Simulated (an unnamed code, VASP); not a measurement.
# TlBr: VASP beside the unnamed code

File INCAR:

```
PREC = Accurate
ENCUT = 520
EDIFF = 1E-7
ISMEAR = -1
SIGMA = 0.02
LREAL = F
LASPH = T
NELM = 100
ALGO = Fast
ISIF = 2
LWAVE = F
LCHARG = T
GGA = PE
LELF = T
LVHAR = T
NBANDS = 17
```

The input KPOINTS:

```
regular mesh
0
Gamma
  6 6 6
```

POSCAR

```
TlBr
1.0
    3.8558836847      0.0000000000      0.0000000000
    0.0000000000      3.9949064284      0.0000000000
    0.0000000000      0.0000000000      3.9949064284
Tl Br
1 1
Direct
    0.0000000000      0.0000000000      0.0000000000
    0.5000000000      0.5000000000      0.5000000000
```

Input for the unnamed code:

```yaml
crystal:
  lattice:
    - [3.8558836847, 0.0, 0.0]
    - [0.0, 3.9949064284, 0.0]
    - [0.0, 0.0, 3.9949064284]
  atoms:
    - { symbol: Tl, position: [0.0, 0.0, 0.0] }
    - { symbol: Br, position: [0.5, 0.5, 0.5] }
kpoints:
  mp_grid: { grid: [6, 6, 6] }
  band_path:
    path: [[0.0, 0.0, 0.0], [0.0, 0.5, 0.0], [0.5, 0.5, 0.0], [0.5, 0.5, 0.5]]
    npoints: 1
hamiltonian:
  xc: pbe
scf:
  occupations: { method: fermi_dirac, width: 0.02 }
  n_extra_bands: 4
output:
  forces: true
  stress: true
  eigenvalues: true
```

Change from the starting cell: uniaxial_x strain -3.5%.

Alike in both runs: task single point; functional PBE; k mesh 6 × 6 × 6; occupations fermi-dirac, width 0.02 eV; no spin polarisation.

|  | VASP | unnamed code |
| --- | --- | --- |
| version | VASP 6.6.1 | unnamed code |
| potentials or method | VASP PAW PBE potentials, release 64 (Tl_d, Br) | plane waves, PAW |
| plane-wave cutoff (eV) | 520 | 420 |
| valence electrons in the cell | 20 | 20 |

The unnamed code gave:

| Property | Result |
| --- | --- |
| gap on the k mesh at the Fermi level (eV) | 1.62 |
| pressure (GPa) | 1.9 |
| largest component of the traceless stress (GPa) | 0.61 |

Question: Estimate VASP's values.

Answer: gap on the k mesh at the Fermi level (eV): 1.63; pressure (GPa): 1.9; largest component of the traceless stress (GPa): 0.62.

Caveats: spin-orbit coupling is left out, which as a rule narrows the gap of such compounds by several tenths of an eV. A k mesh can miss the band edges.
